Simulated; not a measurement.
The elements of this relaxed trial crystal are hidden behind letters.

```
lattice vectors (Å)
  -3.0164    3.0164    1.9394
   3.0164   -3.0164    1.9394
   3.0164    3.0164   -1.9394
fractional positions
X 0.8750 0.5064 0.1314
X 0.3750 0.7436 0.8686
X 0.4936 0.6250 0.3686
X 0.2564 0.1250 0.6314
Z 0.8750 0.7397 0.3647
Z 0.3750 0.5103 0.6353
Z 0.2603 0.6250 0.1353
Z 0.4897 0.1250 0.8647
```

Computed with DFT PBE, scalar-relativistic, plane waves, PAW. Plane waves to 420 eV, an 8×8×8 mesh through Γ for the 8-atom cell and 0.02 eV Gaussian smearing; no spin polarisation.

```
Space group                              : I-42d (No. 122)
Conventional cell                        : a = 6.033 Å, c = 3.879 Å
Volume per atom                          : 8.82 Å³
Density                                  : 2.34 g/cm³
Energy over the elements                 : −0.905 eV/atom
Gap on the 8×8×8 mesh of the 8-atom cell : 4.02 eV
```

Energies are uncorrected and count from the elements' standard states at the same level.

Question: X is a p-block element of period 2 and Z is a p-block element of period 2. Which elements are they?

Answer: X = B, Z = N, so the formula is BN. Density times volume gives a mean mass of 2.34 × 8.82/1.6605 = 12.4 u per atom, and this set has 12.4 u. B has 1 N at 1.41 Å and 2 N at 1.49 Å; N has 1 B at 1.41 Å and 2 B at 1.49 Å. Swapping B and N gives the same structure, so either order is right.

Kohn–Sham gaps at this level usually fall short of measured ones. A later test with randomly moved atoms came back to the same energy, though modes that don't fit the test's cell weren't probed.

Wall-clock times with 8 atoms in the input, where recorded: PBE single point (2 runs), 9.3 to 41 s each; PBE cell relaxation (2 runs), 72 s to 4.7 min each. They ran on one thread of Arm Neoverse N1. Launch command: `dft run input.yaml --threads 1 --pin off --max-ram 2560MiB --backend cpu --events-out ev --progress --plain --runs-dir out`. The times give a sense of scale, and aren't a controlled comparison. The hosts were shared, so the times are rough. The program was a development build.
